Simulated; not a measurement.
MgTe built on the wurtzite prototype, relaxed with r2SCAN in a PAW code. It is hexagonal, P6_3mc (No. 186); conventional cell a = 4.578 Å, c = 7.455 Å, 33.82 Å³ an atom. Around Mg lie 4 Te at 2.80 Å; around Te lie 4 Mg at 2.80 Å.

The axes x, y and z are those of this cell:
```yaml
crystal:
  lattice:
    - [4.57764, 0.00000, 0.00000]
    - [-2.28882, 3.96435, 0.00000]
    - [0.00000, 0.00000, 7.45509]
  atoms:
    - { symbol: Mg, position: [0.33333, 0.66667, 0.99939] }
    - { symbol: Mg, position: [0.66667, 0.33333, 0.49939] }
    - { symbol: Te, position: [0.33333, 0.66667, 0.37561] }
    - { symbol: Te, position: [0.66667, 0.33333, 0.87561] }
```

Unstrained: The PBE gap is indirect, 2.461 eV (Γ–K (0.02 of the way from Γ) to Γ), below the direct gap of 2.462 eV at Γ. Least and direct gap differ so little that the kind isn't settled. r2SCAN gives an indirect gap of 3.160 eV, from Γ–K (0.02 of the way from Γ) to Γ; the least direct gap is 3.160 eV at Γ. Least and direct gap differ so little that the kind isn't settled. The HSE06 gap is indirect, 3.317 eV (Γ–K (0.02 of the way from Γ) to Γ), below the direct gap of 3.317 eV at Γ. Least and direct gap differ so little that the kind isn't settled. Meshes: PBE 6×6×4, r2SCAN 6×6×4, HSE06 6×6×2. Strains are changes of length per length, and xy shears are angles. After each strain the atoms were relaxed again with r2SCAN within the symmetry that the strain leaves, so tilts or polar shifts that break it weren't tested; points keep the names that they have in the unstrained zone. The values are computed, spin-unpolarised, and not measurements.

Question: Estimate what isotropic -4.0 % on every length does to the gap.

Answer: PBE: the gap goes from 2.461 to 3.044 eV (+0.583 eV). r2SCAN: the gap goes from 3.160 to 3.600 eV (+0.440 eV); the edges go from Γ–K (0.02) → Γ to Γ–K (0.02) → M. HSE06: the gap goes from 3.317 to 3.898 eV (+0.581 eV); the edges go from Γ–K (0.02) → Γ to Γ–K (0.02) → M. The r2SCAN energy rises by 64.2 meV an atom.

Question: Apply xy shear, engineering strain (angle) +2.0 %. How far does the gap move, against the unstrained cell?

Answer: PBE: the gap goes from 2.461 to 2.423 eV (-0.038 eV); least and direct gap lie within 0.04 eV, so its kind isn't settled. r2SCAN: the gap goes from 3.160 to 3.120 eV (-0.040 eV); least and direct gap lie within 0.04 eV, so its kind isn't settled. HSE06: the gap goes from 3.317 to 3.274 eV (-0.043 eV); least and direct gap lie within 0.04 eV, so its kind isn't settled. The r2SCAN energy rises by 0.5 meV an atom.

Question: For epitaxial -3.0 % in the xy plane, how far does the free direction move, and what happens to the gap?

Answer: The normal strain at zero normal stress is +2.43 %, 0.81 of the in-plane strain with the sign turned. PBE: the gap goes from 2.461 to 2.422 eV (-0.039 eV); least and direct gap lie within 0.04 eV, so its kind isn't settled. r2SCAN: the gap goes from 3.160 to 3.110 eV (-0.050 eV); least and direct gap lie within 0.04 eV, so its kind isn't settled. HSE06: the gap goes from 3.317 to 3.273 eV (-0.044 eV); least and direct gap lie within 0.04 eV, so its kind isn't settled.

Question: Estimate what uniaxial -4.0 % along z, other directions held does to the gap.

Answer: PBE: the gap goes from 2.461 to 2.483 eV (+0.022 eV); least and direct gap lie within 0.04 eV, so its kind isn't settled. r2SCAN: the gap goes from 3.160 to 3.191 eV (+0.031 eV); least and direct gap lie within 0.04 eV, so its kind isn't settled. HSE06: the gap goes from 3.317 to 3.346 eV (+0.029 eV); least and direct gap lie within 0.04 eV, so its kind isn't settled. The r2SCAN energy rises by 10.5 meV an atom.

No spin-orbit coupling is included; it can move band edges with weight on the heavy atoms by tenths of an eV.

Where an edge lies off the special points, it is a point of the mesh or the k point where a search put PBE's edge or least direct gap, reused for the other functionals, whose own edges may lie a little apart.

The meshes of the hybrids are coarse, so their gaps aren't converged to the digits shown.

Wall-clock times with 4 atoms in the input: PBE single point (5 runs), 2.2 to 5.8 s each; r2SCAN single point (5 runs), 4.2 to 11 s each; HSE06 single point (5 runs), 55 s to 3 min each. They ran on 2 threads (processor not recorded). Launch command: `dft run input.yaml --threads 2 --pin off --max-ram 2211MiB --backend cpu --events-out ev --progress --plain --runs-dir out`. This isn't a like-for-like benchmark. The program was a development build.
